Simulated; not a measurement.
This is a single-point calculation with a plane-wave code on AlP in the zincblende structure; the level of theory is r2SCAN. The cell was relaxed with r2SCAN and then strained (epitaxial -0.31 % in the plane normal to [111], free normal strain +0.15 %), with the atoms relaxed again with r2SCAN; k points keep the names of the unstrained zone.

input.yaml:
```yaml
crystal:
  lattice:
    - [0.0084916973, 2.7392572093, 2.7392572093]
    - [2.7392572093, 0.0084916973, 2.7392572093]
    - [2.7392572093, 2.7392572093, 0.0084916973]
  atoms:
    - { symbol: Al, position: [0.0002247993, 0.0002247993, 0.0002247993] }
    - { symbol: P, position: [0.2497752007, 0.2497752007, 0.2497752007] }
kpoints:
  mp_grid: { grid: [8, 8, 8] }
  band_path:
    path:
      - [0.0, 0.0, 0.0]
      - [-0.5, -0.5, 0.0]
      - [-0.375, -0.375, 0.25]
      - [-0.375, 0.0, 0.375]
      - [0.0, 0.0, 0.5]
      - [-0.5, -0.25, 0.25]
      - [0.0, 0.5, 0.5]
    npoints: 1
hamiltonian:
  xc: r2scan
scf:
  occupations: { method: fixed }
  n_extra_bands: 4
output:
  forces: true
  stress: true
  eigenvalues: true
```

Command: `dft run input.yaml --threads 4 --pin off --max-ram 3686MiB --backend cpu --events-out ev --progress --plain --runs-dir out`.

Question: It took 3.8 s on 4 threads of Arm Neoverse N1 (shared host), load about 0.8 per core. What peak of host memory did it reach?

Answer: About 0.5 GiB.

The log, with set-up remarks and timings taken out:
```
Functional definition: r2SCAN
Crystal: 2 atoms, lattice volume = 40.917 Å³
Basis set: ecut = 500 eV, 1037 PW (Γ)
Bands: 8, of which v1, the nominal top of the filled ones, is band 4 counted from 1 (3 counted from 0)
Symmetry: 6 space group operations
Space group: R3m (ITA 160)
k-points: 65 of 512 (time reversal used)
SCF converged after 6 iterations
Free energy (F): -1301.065680 eV
Fermi energy:    4.845872 eV
--- Forces (eV/Å), atoms counted from 1 ---
  atom   1  Al    -0.00004    -0.00004    -0.00004
  atom   2  P       0.00005      0.00005      0.00005
--- Stress (GPa, compression-positive) ---
        0.432993      -0.208674      -0.208674
       -0.208674       0.432993      -0.208674
       -0.208674      -0.208674       0.432993
  P = ⅓ Tr σ = 0.4330 GPa (4.330 kbar)
--- Band table (eV; the first three rows and the last of 65) ---
  k-point 0: bands = [-7.1300, 4.8057, 4.8459, 4.8459, 8.7806, 9.7495, 9.8062, 9.8062]
  k-point 1: bands = [-6.9508, 3.6291, 4.6588, 4.6916, 9.0762, 10.0518, 10.1020, 10.4497]
  k-point 2: bands = [-6.4471, 1.6231, 4.3557, 4.3829, 8.6436, 10.3721, 10.4097, 12.4060]
  k-point 64: bands = [-5.4160, -0.8317, 4.0643, 4.0643, 8.1756, 10.0659, 10.0659, 13.7889]
```

The rows of the band table are 0: (0, 0, 0) = Γ, 1: (0, 0, 1/8), 2: (0, 0, 1/4), 64: (-1/2, -1/2, -1/2) = L.

bands.tsv, columns around the gap (it counts bands from 0):
```tsv
# k_distance	band_0	band_1	band_2	band_3	band_4	band_5	band_6	band_7
# fermi_ev = 4.845872
# [0, 0, 0] at k_distance = 0.000000
# [-0.5, -0.5, 0] at k_distance = 1.148666
# [-0.375, -0.375, 0.25] at k_distance = 1.554152
# [-0.375, 0, 0.375] at k_distance = 2.257926
# [0, 0, 0.5] at k_distance = 2.961701
# [-0.5, -0.25, 0.25] at k_distance = 3.772672
# [0, 0.5, 0.5] at k_distance = 5.055327
# levels_relative_to = fermi_ev
0.000	-11.976	-0.040	0.000	0.000	3.935	4.904	4.960	4.960
1.149	-9.561	-5.430	-2.207	-2.168	1.904	2.824	11.921	11.931
1.554	-9.598	-5.132	-3.521	-1.786	2.808	5.505	9.045	9.342
2.258	-9.590	-5.127	-3.510	-1.821	2.769	5.569	9.031	9.334
2.962	-10.239	-5.662	-0.823	-0.803	3.274	5.172	5.201	8.909
3.773	-9.512	-5.016	-3.273	-2.880	4.687	6.444	6.573	6.927
5.055	-9.561	-5.430	-2.207	-2.168	1.904	2.824	11.921	11.931
```
In order the rows are Γ, X, U, K, L, W, X.

The r2SCAN gap is indirect, 1.90 eV (Γ to X), below the direct gap of 3.93 eV at Γ. The gap is the least over the mesh and the extra points. With the atoms held, the mean pressure is +0.43 GPa (compression positive).

Calculated for a static, non-magnetic cell.
